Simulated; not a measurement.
**ZnSb: a short molecular-dynamics run**

A trajectory of ZnSb, a distorted structure with 16 atoms that was not relaxed first: 20 steps of 1.5 fs at constant energy, with velocities drawn for 1200 K.

All numbers below are computed with an electronic-structure code (DFT PBE, plane waves, PAW, scalar-relativistic, no spin polarisation).

## Step 1: The starting structure

The cell holds 16 atoms (Sb8Zn8): a = 6.162 Å, b = 7.802 Å, c = 8.159 Å, α = 89.64°, β = 89.94°, γ = 90.42°.

Coordinates:

```
Zn Sb
1.0
     6.16220   -0.02294    0.00328
    -0.02856    7.80189    0.02459
     0.00428    0.02578    8.15931
Zn Sb
8 8
Direct
  0.45709 0.10265 0.88857
  0.05100 0.89110 0.32952
  0.93581 0.38943 0.15540
  0.55819 0.55905 0.63135
  0.53292 0.86519 0.13799
  0.92991 0.11287 0.65295
  0.07441 0.59647 0.88372
  0.40370 0.36956 0.38667
  0.16417 0.04794 0.13973
  0.38881 0.96918 0.58282
  0.69719 0.42149 0.89809
  0.88196 0.60161 0.38319
  0.85669 0.89663 0.91746
  0.67810 0.10601 0.37702
  0.38814 0.60437 0.07257
  0.09924 0.39117 0.57703
```

## Step 2: The run

Input file input.yaml:

```yaml
crystal:
  lattice:
    - [6.162203, -0.02294, 0.00328]
    - [-0.028558, 7.801889, 0.024592]
    - [0.004281, 0.02578, 8.159313]
  atoms:
    - { symbol: Zn, position: [0.457094, 0.102652, 0.888565] }
    - { symbol: Zn, position: [0.051001, 0.8911, 0.329521] }
    - { symbol: Zn, position: [0.935815, 0.389428, 0.155395] }
    - { symbol: Zn, position: [0.558185, 0.559055, 0.631345] }
    - { symbol: Zn, position: [0.532921, 0.865187, 0.137986] }
    - { symbol: Zn, position: [0.929912, 0.112868, 0.652946] }
    - { symbol: Zn, position: [0.074412, 0.596465, 0.883716] }
    - { symbol: Zn, position: [0.403702, 0.369563, 0.38667] }
    - { symbol: Sb, position: [0.164166, 0.047942, 0.139727] }
    - { symbol: Sb, position: [0.388814, 0.969184, 0.582818] }
    - { symbol: Sb, position: [0.697191, 0.421491, 0.898086] }
    - { symbol: Sb, position: [0.881956, 0.601606, 0.383187] }
    - { symbol: Sb, position: [0.856689, 0.896631, 0.917463] }
    - { symbol: Sb, position: [0.678104, 0.106012, 0.377018] }
    - { symbol: Sb, position: [0.388142, 0.604367, 0.072571] }
    - { symbol: Sb, position: [0.09924, 0.391172, 0.577033] }
kpoints:
  mp_grid: { grid: [3, 2, 2] }
magnetization:
  spin_polarized: false
scf:
  occupations: { method: fermi_dirac, width: 0.05 }
hamiltonian:
  pseudopotentials: { kind: paw }
  xc: pbe
basis:
  ecutwfc: 420
md:
  timestep: 1.5
  n_steps: 20
  ensemble: nve
  temperature: 1200.0
  initial_velocities: maxwell_boltzmann
  seed: 898488
```

The run is started by

```console
dft run input.yaml --threads 2 --pin off --max-ram 2560MiB --backend cpu --events-out ev --progress --plain --runs-dir out
```

Output, cut to the lines that bear on the results:

```text
Warning: md: disabling space-group detection — thermal motion breaks the input geometry's symmetry, so no spatial operation reduces the k-mesh or symmetrises the density; time reversal is kept, so that k and −k are solved as one point where they differ and the mesh holds both, and exact [...]
Warning: RAYON_NUM_THREADS=2 ignored (pool sized by the plan → 2); use --threads N
[...]
Pseudopotentials: kind: paw
Pseudopotential: Zn, paw, valence charge 12, recommended cutoff 420 eV (normal), Zn.paw
Pseudopotential: Sb, paw, valence charge 15, recommended cutoff 420 eV (normal), Sb.paw
Functional definition: PBE
[...]
Crystal: 16 atoms, lattice volume = 392.264 Å³
Basis set: ecut = 420 eV, 7671 PW (Γ), exchange–correlation on 90×108×120 points (8 copies of the dense FFT grid, shifted against one another)
Bands: 130, of which v1, the nominal top of the filled ones, is band 108 counted from 1 (107 counted from 0)
Symmetry: 1 space group operations
k-points: 8 of 12 (time reversal used)
[...]
SCF iter   1: F=—  HF=-78423.248759 eV  |F-HF|=—  |Δ(HF+E_count)|=         —  Δρ=1.86e-3  dr2=2.90e-2  ethr=1.77e-3  ⟨swp⟩=6.4  Hψ=4269  notcnv=0  defer=60
[...]
md step     0: t =     0.00 fs  T =  1200.0 K  F+E_penalty+E_count = -78423.24620308 eV  E_kin = 2.326680 eV  conserved = -78420.91952309 eV  (8 SCF iters)
[...]
md step     5: t =     7.50 fs  T =  1793.0 K  F+E_penalty+E_count = -78424.39854596 eV  E_kin = 3.476530 eV  conserved = -78420.92201604 eV  (3 SCF iters)
[...]
md step     6: t =     9.00 fs  T =  1930.1 K  F+E_penalty+E_count = -78424.66478004 eV  E_kin = 3.742330 eV  conserved = -78420.92245023 eV  (3 SCF iters)
SCF iter   1: F=—  HF=-78424.923760 eV  |F-HF|=—  |Δ(HF+E_count)|=         —  Δρ=1.49e-5  dr2=5.67e-7  ethr=3.15e-9  ⟨swp⟩=4.1  Hψ=2198  notcnv=0  defer=30
```

## Step 3: The output, continued

Output, continued, cut to the lines that bear on the results:

```text
[...]
SCF iter   2: F=—  HF=-78424.923760 eV  |F-HF|=—  |Δ(HF+E_count)|=   7.83e-8  Δρ=7.53e-6  dr2=2.64e-7  ethr=2.63e-10  ⟨swp⟩=2.0  Hψ=2002  notcnv=0  defer=30
[...]
md step     7: t =    10.50 fs  T =  2063.5 K  F+E_penalty+E_count = -78424.92376028 eV  E_kin = 4.000972 eV  conserved = -78420.92278795 eV  (3 SCF iters)
[...]
md step    10: t =    15.00 fs  T =  2414.1 K  F+E_penalty+E_count = -78425.60383134 eV  E_kin = 4.680615 eV  conserved = -78420.92321631 eV  (7 SCF iters)
[...]
md step    13: t =    19.50 fs  T =  2662.6 K  F+E_penalty+E_count = -78426.08562393 eV  E_kin = 5.162591 eV  conserved = -78420.92303299 eV  (3 SCF iters)
[...]
md step    16: t =    24.00 fs  T =  2808.7 K  F+E_penalty+E_count = -78426.36844631 eV  E_kin = 5.445809 eV  conserved = -78420.92263747 eV  (3 SCF iters)
[...]
md step    20: t =    30.00 fs  T =  2877.0 K  F+E_penalty+E_count = -78426.50048296 eV  E_kin = 5.578304 eV  conserved = -78420.92217911 eV  (7 SCF iters)
SCF converged after 7 iterations
Free energy (F): -78426.500483 eV
[...]
E sigma→0 (E₀):  -78426.491728 eV
Entropy (-TS):   -0.017509 eV (-1.094 meV/atom)
Fermi energy:    9.169012 eV
[...]
--- Forces (eV/Å), atoms counted from 1 ---
  atom   1  Zn     0.35426448    -0.35554474    -0.49375688
  atom   2  Zn     1.23586001     1.72674146     0.24964278
  atom   3  Zn     1.28403456    -0.19135760     1.50556400
  atom   4  Zn    -0.60205937     0.46187895     0.49738328
  atom   5  Zn    -0.14434726    -0.86585981    -1.06530131
  atom   6  Zn     0.13604470    -0.29094925    -0.04046311
  atom   7  Zn     0.47569714     0.65896873    -0.21113896
  atom   8  Zn    -0.40019427     0.60799307    -0.57915772
[...]
--- MD trajectory: 20 steps, t = 0.0 → 30.0 fs ---
  final state: T = 2877.0 K   F+E_penalty+E_count = -78426.50048296 eV   E_kin = 5.578304 eV
  conserved energy: peak-to-peak 3.693e-3 eV (2.308e-4 eV/atom) over 30.0 fs
```

It took 2.5 min on 2 threads of Intel Xeon 6975P-C (Granite Rapids), shared host; peak memory 1.2 GiB.

## Step 4: What the atoms did

The trajectory, every 2 steps (energies from step 0); msd is the mean square displacement from the start, the centre of mass held:

```tsv
time (fs)	T (K)	potential energy change (meV/atom)	total energy change (meV/atom)	msd Zn (Å²)	msd Sb (Å²)
0.0	1200	0.0	0.00	0.000	0.000
3.0	1401	-24.4	-0.05	0.000	0.000
6.0	1656	-55.4	-0.12	0.002	0.001
9.0	1930	-88.7	-0.18	0.004	0.003
12.0	2190	-120.2	-0.22	0.007	0.005
15.0	2414	-147.4	-0.23	0.012	0.009
18.0	2592	-168.9	-0.23	0.018	0.013
21.0	2722	-184.6	-0.21	0.026	0.019
24.0	2809	-195.1	-0.19	0.035	0.026
27.0	2858	-201.1	-0.18	0.046	0.034
30.0	2877	-203.4	-0.17	0.058	0.044
```

time (fs), T (K) and a bar:
```
      0.0       1200 
      1.5       1291 ##
      3.0       1401 ####
      4.5       1524 ######
      6.0       1656 ########
      7.5       1793 ###########
      9.0       1930 #############
     10.5       2064 ###############
     12.0       2190 ##################
     13.5       2307 ####################
     15.0       2414 ######################
     16.5       2509 #######################
     18.0       2592 #########################
     19.5       2663 ##########################
     21.0       2722 ###########################
     22.5       2770 ############################
     24.0       2809 #############################
     25.5       2838 #############################
     27.0       2858 ##############################
     28.5       2871 ##############################
     30.0       2877 ##############################
```

Pair distribution over the second half of the run:

```tsv
r (Å)	g Zn–Zn	g Zn–Sb	g Sb–Sb
0.68	0.00	0.00	0.00
0.84	0.00	0.00	0.00
1.00	0.00	0.00	0.00
1.16	0.00	0.00	0.00
1.32	0.00	0.00	0.00
1.48	0.00	0.00	0.00
1.64	0.00	0.00	0.00
1.80	0.00	0.00	0.00
1.96	0.00	0.00	0.00
2.12	0.00	0.00	0.00
2.28	0.00	0.18	0.00
2.44	0.00	1.54	0.00
2.60	0.49	3.53	0.04
2.76	1.48	4.07	2.65
2.92	1.11	1.83	0.86
```

First peaks of g(r) (not always the tallest), and, where a minimum follows, the mean number of second-named atoms round a first-named one up to the next minimum:

```tsv
pair	peak (Å)	height	minimum (Å)	neighbours
Zn–Sb	2.68	4.7	-	-
```

## Step 5: Positions and forces

Positions (Å) and forces (eV/Å):

```xyz
16
Lattice="6.162 -0.023 0.003 -0.029 7.802 0.025 0.004 0.026 8.159" Properties=species:S:1:pos:R:3:forces:R:3 pbc="T T T" time_fs=4.5 T=1524 dE=-0.6292
Zn    2.814    0.835    7.253    0.268    0.121   -0.336
Zn    0.282    6.947    2.713   -1.713   -3.505    5.650
Zn    5.764    3.034    1.252    0.886   -0.843    0.256
Zn    3.424    4.349    5.154   -0.421    0.802   -0.503
Zn    3.259    6.767    1.191    1.355    2.403    0.620
Zn    5.749    0.851    5.307   -0.126   -1.307    0.295
Zn    0.436    4.667    7.216   -0.225    0.255   -0.909
Zn    2.483    2.879    3.148    0.843    0.224   -1.420
Sb    1.005    0.396    1.126    1.903    5.430   -5.524
Sb    2.368    7.560    4.790   -1.391   -1.490    1.517
Sb    4.307    3.271    7.353   -1.098   -1.113   -0.595
Sb    5.385    4.687    3.148   -1.465    0.561   -0.050
Sb    5.274    7.015    7.505    0.343    0.285   -0.840
Sb    4.170    0.831    3.080    0.549    0.225   -1.025
Sb    2.387    4.690    0.620   -0.761   -2.935    0.832
Sb    0.602    3.066    4.729    1.054    0.888    2.031
16
Lattice="6.162 -0.023 0.003 -0.029 7.802 0.025 0.004 0.026 8.159" Properties=species:S:1:pos:R:3:forces:R:3 pbc="T T T" time_fs=10.5 T=2064 dE=-1.6776
Zn    2.811    0.864    7.251    0.305    0.014   -0.357
Zn    0.263    6.916    2.741   -0.798   -1.929    3.812
Zn    5.778    3.047    1.216    1.070   -0.714    0.714
Zn    3.418    4.330    5.135   -0.423    0.725   -0.249
Zn    3.265    6.812    1.250    1.005    1.518    0.247
Zn    5.774    0.811    5.273   -0.038   -1.171    0.237
Zn    0.422    4.658    7.199    0.043    0.382   -0.755
Zn    2.492    2.873    3.119    0.517    0.330   -1.266
Sb    1.003    0.440    1.092    1.125    3.939   -3.583
Sb    2.360    7.546    4.806   -1.226   -1.388    1.367
Sb    4.329    3.236    7.367   -1.472   -0.887   -0.980
Sb    5.336    4.693    3.154   -1.216    0.060   -0.070
Sb    5.296    7.037    7.496    0.133    0.108   -0.798
Sb    4.163    0.845    3.077    0.506    0.142   -0.809
Sb    2.401    4.659    0.638   -0.598   -2.071    0.838
Sb    0.603    3.071    4.749    1.066    0.941    1.651
16
Lattice="6.162 -0.023 0.003 -0.029 7.802 0.025 0.004 0.026 8.159" Properties=species:S:1:pos:R:3:forces:R:3 pbc="T T T" time_fs=15.0 T=2414 dE=-2.3576
Zn    2.810    0.886    7.247    0.332   -0.066   -0.384
Zn    0.247    6.885    2.776   -0.108   -0.690    2.491
Zn    5.792    3.054    1.191    1.197   -0.612    1.027
Zn    3.412    4.319    5.120   -0.440    0.668   -0.064
Zn    3.273    6.851    1.296    0.733    0.871   -0.046
Zn    5.793    0.777    5.248    0.026   -1.017    0.178
Zn    0.412    4.653    7.184    0.210    0.468   -0.639
Zn    2.500    2.870    3.093    0.269    0.414   -1.133
Sb    1.003    0.480    1.059    0.586    2.806   -2.167
Sb    2.352    7.533    4.821   -1.064   -1.296    1.211
Sb    4.343    3.207    7.376   -1.712   -0.717   -1.241
Sb    5.297    4.698    3.157   -1.047   -0.371   -0.089
Sb    5.313    7.054    7.488   -0.011   -0.032   -0.762
Sb    4.158    0.855    3.073    0.482    0.094   -0.580
Sb    2.410    4.632    0.654   -0.505   -1.451    0.844
Sb    0.605    3.076    4.767    1.051    0.930    1.354
16
Lattice="6.162 -0.023 0.003 -0.029 7.802 0.025 0.004 0.026 8.159" Properties=species:S:1:pos:R:3:forces:R:3 pbc="T T T" time_fs=19.5 T=2663 dE=-2.8394
Zn    2.810    0.907    7.243    0.353   -0.147   -0.416
Zn    0.229    6.852    2.819    0.461    0.348    1.474
Zn    5.810    3.059    1.169    1.294   -0.502    1.279
Zn    3.406    4.310    5.104   -0.473    0.609    0.113
Zn    3.283    6.892    1.341    0.464    0.282   -0.344
Zn    5.812    0.740    5.224    0.082   -0.827    0.112
Zn    0.403    4.649    7.166    0.338    0.541   -0.518
Zn    2.510    2.868    3.064    0.035    0.495   -0.986
Sb    1.004    0.524    1.023    0.201    1.872   -1.041
Sb    2.342    7.518    4.838   -0.876   -1.199    1.030
Sb    4.355    3.178    7.384   -1.893   -0.543   -1.448
Sb    5.256    4.702    3.161   -0.888   -0.801   -0.121
Sb    5.331    7.071    7.478   -0.146   -0.175   -0.718
Sb    4.154    0.866    3.068    0.478    0.075   -0.293
Sb    2.418    4.602    0.670   -0.445   -0.906    0.824
Sb    0.610    3.083    4.787    1.014    0.878    1.055
16
Lattice="6.162 -0.023 0.003 -0.029 7.802 0.025 0.004 0.026 8.159" Properties=species:S:1:pos:R:3:forces:R:3 pbc="T T T" time_fs=25.5 T=2838 dE=-3.1784
Zn    2.811    0.936    7.235    0.364   -0.260   -0.461
Zn    0.208    6.810    2.883    0.995    1.313    0.613
Zn    5.840    3.064    1.145    1.338   -0.336    1.476
Zn    3.394    4.301    5.084   -0.538    0.527    0.337
Zn    3.298    6.949    1.399    0.113   -0.408   -0.751
Zn    5.838    0.687    5.192    0.129   -0.532    0.021
Zn    0.392    4.647    7.141    0.444    0.616   -0.348
Zn    2.523    2.868    3.020   -0.236    0.579   -0.767
Sb    1.006    0.588    0.972   -0.074    0.965   -0.014
Sb    2.327    7.495    4.863   -0.598   -1.076    0.764
Sb    4.365    3.137    7.390   -2.001   -0.295   -1.601
Sb    5.200    4.706    3.166   -0.666   -1.290   -0.198
Sb    5.353    7.093    7.464   -0.313   -0.364   -0.639
Sb    4.150    0.880    3.060    0.516    0.116    0.168
Sb    2.428    4.560    0.694   -0.409   -0.308    0.739
Sb    0.618    3.094    4.816    0.936    0.754    0.663
16
Lattice="6.162 -0.023 0.003 -0.029 7.802 0.025 0.004 0.026 8.159" Properties=species:S:1:pos:R:3:forces:R:3 pbc="T T T" time_fs=30.0 T=2877 dE=-3.2543
Zn    2.814    0.956    7.228    0.354   -0.356   -0.494
Zn    0.196    6.782    2.932    1.236    1.727    0.250
Zn    5.867    3.067    1.133    1.284   -0.191    1.506
Zn    3.384    4.296    5.070   -0.602    0.462    0.497
Zn    3.310    6.990    1.441   -0.144   -0.866   -1.065
Zn    5.857    0.646    5.168    0.136   -0.291   -0.040
Zn    0.385    4.647    7.121    0.476    0.659   -0.211
Zn    2.531    2.870    2.984   -0.400    0.608   -0.579
Sb    1.008    0.638    0.934   -0.145    0.471    0.477
Sb    2.314    7.475    4.883   -0.375   -0.995    0.560
Sb    4.369    3.106    7.391   -1.964   -0.088   -1.610
Sb    5.156    4.706    3.169   -0.464   -1.537   -0.287
Sb    5.369    7.108    7.452   -0.426   -0.499   -0.558
Sb    4.148    0.891    3.055    0.579    0.206    0.560
Sb    2.435    4.528    0.714   -0.403    0.059    0.621
Sb    0.626    3.104    4.840    0.859    0.632    0.376
```

## Step 6: Outcome

| quantity | value |
| --- | --- |
| length | 20 steps of 1.5 fs |
| temperature, first and last step | 1200 and 2877 K |
| temperature, second half | mean 2720 K, from 2414 to 2877 K |
| potential energy, second half | -184 meV/atom from the start |
| largest change of the total energy | 0.23 meV/atom |
| mean square displacement, second half | Zn 0.032, Sb 0.024 Å² |

**Reading.** The temperature starts at 1200 K and averages 2720 K in the second half, where it still rises, from 2414 to 2877 K; the start was no minimum (force components up to 6.5 eV/Å), and the potential energy that it sheds (184 meV/atom) turns into motion. The total energy strays from its start by at most 0.23 meV/atom, under 0.1 % of the mean kinetic energy, which is good for a step of 1.5 fs. The farthest move is 0.39 Å, against a mean nearest distance of 2.5 Å at the start: no atom has changed site so far. A run of 30 fs with 16 atoms shows the motion but fixes no equilibrium value.
